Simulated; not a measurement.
All numbers below come from DFT PBE, scalar-relativistic, plane waves, PAW. Cutoff 420 eV, Γ-centred 12×12×12 mesh (10-atom cell), Gaussian smearing of 0.02 eV, no spin polarisation.

Energies over the elements count from the elements' standard structures at the same level, with no fitted energy shifts.

Question: Suggest a trial structure for a tetragonal semiconductor made of Al, Ga and Sb, with a gap near 0.6 eV, a formation energy near −0.17 eV/atom and about 30 Å³ per atom, in a cell of 10 atoms.

Answer: Al3Ga2Sb5, space group I-4m2 (No. 119). Al on a site of symmetry 2mm has 4 Sb at 2.69–2.70 Å; around Al on a site of symmetry -4m2 lie 4 Sb at 2.70 Å; Ga has 4 Sb at 2.69 Å; Sb on a site of symmetry 2mm has 2 Al at 2.69 Å and 2 Ga at 2.69 Å; 2 more sites not described.

```cif
data_structure
_symmetry_space_group_name_H-M 'I-4m2'
_symmetry_Int_Tables_number 119
_cell_length_a 4.3991
_cell_length_b 4.3991
_cell_length_c 31.0967
_cell_angle_alpha 90.000
_cell_angle_beta 90.000
_cell_angle_gamma 90.000
_cell_volume 601.79
loop_
_atom_site_label
_atom_site_type_symbol
_atom_site_symmetry_multiplicity
_atom_site_Wyckoff_symbol
_atom_site_fract_x
_atom_site_fract_y
_atom_site_fract_z
_atom_site_occupancy
Al1 Al 4 e 0.50000 0.50000 0.39979 1
Al2 Al 2 b 0.50000 0.50000 0.00000 1
Ga1 Ga 4 e 0.50000 0.50000 0.20020 1
Sb1 Sb 4 f 0.50000 0.00000 0.34982 1
Sb2 Sb 4 f 0.00000 0.50000 0.44990 1
Sb3 Sb 2 c 0.00000 0.50000 0.25000 1
```

- Volume per atom: 30.09 Å³
- Density: 4.58 g/cm³
- Energy over the elements: −0.169 eV/atom
- Gap on the 12×12×12 mesh of the 10-atom cell: 0.56 eV

The cell was found from a structure generator's guess, not taken from experiment. The answer needn't be unique; the calculation gave this one.

These runs have no spin–orbit coupling, which can matter for Sb. Kohn–Sham gaps at this level usually fall short of measured ones. The missing spin–orbit coupling can work the other way here. A later test with randomly moved atoms came back to the same energy, though modes that don't fit the test's cell weren't probed.

Wall time of the runs with 10 atoms in the input, where recorded: PBE single point, 15 s; PBE cell relaxation, 3.8 min. They ran on 4 threads of Arm Neoverse V1. Launch command: `dft run input.yaml --threads 4 --pin off --max-ram 8192MiB --backend cpu --events-out ev --progress --plain --runs-dir out`. The times give a sense of scale, and aren't a controlled comparison. The hosts were shared with other jobs. The program was a development build.
